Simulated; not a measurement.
Level of theory: DFT PBE, scalar-relativistic, plane waves, PAW. All cells share a 420 eV cutoff and Γ-centred k meshes spaced at most about 0.3 Å⁻¹ (about 0.25 or finer for metals, 2π included). No spin polarisation.

Each guess is relaxed in cell and atoms at zero pressure, on a coarse mesh first where it starts far from rest and then on a converged one. The steps can't lower the symmetry of the start, but it can rise. Energies are static (0 K, no zero-point motion).

Two unrelaxed guesses for Lu2SiF2:

Guess 1.

Space group P-6m2 (No. 187). a = 4.025 Å, b = 4.025 Å, c = 7.537 Å, α = 90.00°, β = 90.00°, γ = 120.00°
| atom | site | symmetry | x | y | z |
| --- | --- | --- | --- | --- | --- |
| Lu | 2h | 3m. | 0.3333 | 0.6667 | 0.7123 |
| Si | 1e | -6m2 | 0.6667 | 0.3333 | 0.0000 |
| F | 1f | -6m2 | 0.6667 | 0.3333 | 0.5000 |
| F | 1a | -6m2 | 0.0000 | 0.0000 | 0.0000 |

Guess 2.

Space group I4/mmm (No. 139). a = 4.062 Å, b = 4.062 Å, c = 9.995 Å, α = 90.00°, β = 90.00°, γ = 90.00°
| atom | site | symmetry | x | y | z |
| --- | --- | --- | --- | --- | --- |
| Lu | 4d | -4m2 | 0.5000 | 0.0000 | 0.2500 |
| Si | 2a | 4/mmm | 0.0000 | 0.0000 | 0.0000 |
| F | 4e | 4mm | 0.5000 | 0.5000 | 0.1488 |

Question: Where do they end, and which end is lower?

Answer: Guess 2 ends lower, by 0.73 eV/atom. Guess 1: P-6m2 at 21.2 Å³/atom → P-6m2 at 20.5 Å³/atom; Guess 2: I4/mmm at 16.5 Å³/atom → I4/mmm at 17.2 Å³/atom. The shortest distance is 2.43 Å (Si–F) in the end of guess 1 and 2.41 Å (Lu–F) in the end of guess 2. End of guess 1. Conventional cell: a = 4.210 Å, c = 6.681 Å. Lu is surrounded by 3 F at 2.87 Å, 3 Si at 2.87 Å, 1 Lu at 3.03 Å and 3 F at 3.04 Å; Si has 3 F at 2.43 Å, 6 Lu at 2.87 Å and 2 F at 3.34 Å; F on its first site is surrounded by 6 Lu at 3.04 Å and 2 Si at 3.34 Å; 1 more site not described. End of guess 2. Conventional cell: a = 4.555 Å, c = 8.302 Å. Lu is surrounded by 4 F at 2.41 Å and 4 Si at 3.08 Å; Si has 2 F at 2.85 Å and 8 Lu at 3.08 Å; F is surrounded by 4 Lu at 2.41 Å, 1 F at 2.59 Å and 1 Si at 2.85 Å.

Ends held by symmetry can be saddle points. Neither end is the lowest form computed: that has space group P-3m1 (No. 164) and lies 0.46 eV/atom below the better end. Some structure types and database cells were kept out of the candidates from the start, so a known form may be missing.
